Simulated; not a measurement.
input.yaml

```yaml
crystal:
  lattice:
    - [1.8890915249, -5.5093888377, 0.0]
    - [1.8890915249, 5.5093888377, 0.0]
    - [0.0, 0.0, 4.342625302]
  atoms:
    - { symbol: As, position: [0.1119198591, 0.8880801409, 0.9443940612] }
    - { symbol: As, position: [0.6119198591, 0.3880801409, 0.5556059388] }
    - { symbol: As, position: [0.8880801409, 0.1119198591, 0.0556059388] }
    - { symbol: As, position: [0.3880801409, 0.6119198591, 0.4443940612] }
hamiltonian:
  xc: pbesol
  pseudopotentials:
    kind: paw
    paw:
      As: "pseudopotentials/As.paw"
basis:
  ecutwfc: 420
  fft_grid_basis: typed
kpoints:
  mp_grid: { grid: [10, 10, 8], shift: [0, 0, 0] }
magnetization:
  spin_polarized: false
scf:
  occupations: { method: fermi_dirac, width: 0.1 }
  lower_state_search: "off"
output:
  stress: true
```

and its output:

```
Warning: the record states the generating functional pbe (its physics header spells it `PBE`), which answers neither for hamiltonian.xc's functional nor for the pbesol family's — results may be inconsistent (PPs are generated against a specific XC)
Engine: dft, x86_64-unknown-linux-gnu
Pseudopotentials: kind: paw
Pseudopotential: As, paw, valence charge 15, recommended cutoff 420 eV (normal) 
Functional definition: PBEsol
  exchange = pbesol_x
  correlation = pbesol_c
Crystal: 4 atoms, lattice volume = 90.394 Å³
Basis set: ecut = 420 eV, 1791 PW (Γ)
Bands: 35, of which v1, the nominal top of the filled ones, is band 30 counted from 1 (29 counted from 0)
Symmetry: 8 space group operations
Space group: Cmce (ITA 64), of the structure as read, at distance tolerance 4.5e-5 Å
k-points: 155 of 800
Non-local potential: As, projectors of the file, l = 0: 2, l = 1: 2, l = 2: 3, l = 3: 1
PAW form: soft (Blöchl's): semilocal exchange-correlation on the pseudo side does not see the compensation charge
PAW frozen core: As, regenerated for the run's functional, and the local potential with it (the file was generated under x = pbe(κ = 0.804, μ = 0.2195149727645171), c = pbe(β = 0.06672455060314922))
PAW one-centre angular grid: As, 590 points (default); XC on 64 Gauss nodes
Initial density: superposition of atomic densities (neutral atoms: chi_scale 0, normalization atom), corrected by the library's trained network
Initial wavefunctions: pseudopotential atomic-orbital guess
Functional: x = pbesol(κ = 0.804, μ = 0.12345679012345678), c = pbesol(β = 0.046)
SCF iter   1: F=—  HF=-19251.900546 eV  |F-HF|=—  |Δ(HF+E_count)|=         —  Δρ=2.23e-3  dr2=5.22e-3  ethr=1.77e-3  ⟨swp⟩=5.9  Hψ=20526  notcnv=0
SCF iter   2: F=—  HF=-19251.898780 eV  |F-HF|=—  |Δ(HF+E_count)|=   1.77e-3  Δρ=1.43e-3  dr2=2.45e-3  ethr=8.70e-6  ⟨swp⟩=2.1  Hψ=11334  notcnv=0
SCF iter   3: F=—  HF=-19251.898548 eV  |F-HF|=—  |Δ(HF+E_count)|=   2.32e-4  Δρ=3.58e-4  dr2=2.49e-4  ethr=4.09e-6  ⟨swp⟩=2.0  Hψ=6491  notcnv=0
SCF iter   4: F=—  HF=-19251.898535 eV  |F-HF|=—  |Δ(HF+E_count)|=   1.24e-5  Δρ=1.19e-4  dr2=2.41e-5  ethr=4.15e-7  ⟨swp⟩=2.2  Hψ=9992  notcnv=0
SCF iter   5: F=—  HF=-19251.898535 eV  |F-HF|=—  |Δ(HF+E_count)|=   4.62e-7  Δρ=7.45e-5  dr2=5.69e-6  ethr=4.02e-8  ⟨swp⟩=2.0  Hψ=10080  notcnv=0
SCF iter   6: F=—  HF=-19251.898526 eV  |F-HF|=—  |Δ(HF+E_count)|=   9.25e-6  Δρ=2.48e-5  dr2=1.37e-6  ethr=9.48e-9  ⟨swp⟩=2.0  Hψ=10075  notcnv=0
SCF iter   7: F=—  HF=-19251.898525 eV  |F-HF|=—  |Δ(HF+E_count)|=   3.88e-7  Δρ=7.14e-6  dr2=1.50e-7  ethr=2.29e-9  ⟨swp⟩=2.0  Hψ=10076  notcnv=0
SCF iter   8: F=-19251.898525 eV  HF=-19251.898525 eV  |F-HF|=3.17e-9  |Δ(HF+E_count)|=   1.90e-8  Δρ=1.90e-6  dr2=7.50e-9  ethr=1.67e-10  ⟨swp⟩=4.0  Hψ=16383  notcnv=0
SCF 1 converged in 8 iterations: F = -19251.898525 eV  dr2 = 7.50e-9
SCF converged after 8 iterations
Free energy (F): -19251.898525 eV
Harris-Foulkes:  -19251.898525 eV  (|F-HF|=3.17e-9)
Internal energy: -19251.884422 eV  (E = F + TS)
E sigma→0 (E₀):  -19251.891474 eV
Entropy (-TS):   -0.014103 eV (-3.526 meV/atom)
Fermi energy:    9.580187 eV
--- Per-component energies (eV) ---
  E_band       = -982.766272
  E_kinetic    = 408.248830
  E_local      = -6946.960857  (includes V_loc(G=0)·N_el)
  E_nonlocal   = -2673.643242
  E_hartree    = 3808.527676
  E_xc         = -313.550895
  E_vxc        = -315.176378  (∫ρ·V_xc dr)
  E_paw        = -7169.801076  (= ΣΔE_a)
  E_vpaw       = 927.713534  (= ΣTr[D̂ρ^β])
  E_aug_tail   = 0.000030  (compensation charges beyond the density's cutoff)
  E_ewald      = -6368.570603
  E_core_change = 3.865715  (= ΣΔE_core)
  E_smearing   = -0.014103  (= −TS)
  E_closure    = 0.000000  (closes the sum)
  Σ components = -19251.898525   (vs F -19251.898525, Δ=0.00e0)
--- Stress (GPa, compression-positive) ---
       -3.046704      -0.000000       0.000000
       -0.000000      -2.527032      -0.000000
        0.000000      -0.000000      -2.514730
  P = ⅓ Tr σ = -2.6962 GPa (-26.962 kbar)
```

The PBEsol equation of state behind this (4 atoms in its input) needed 18 s of wall time on 2 threads (processor not recorded). The program was a development build.
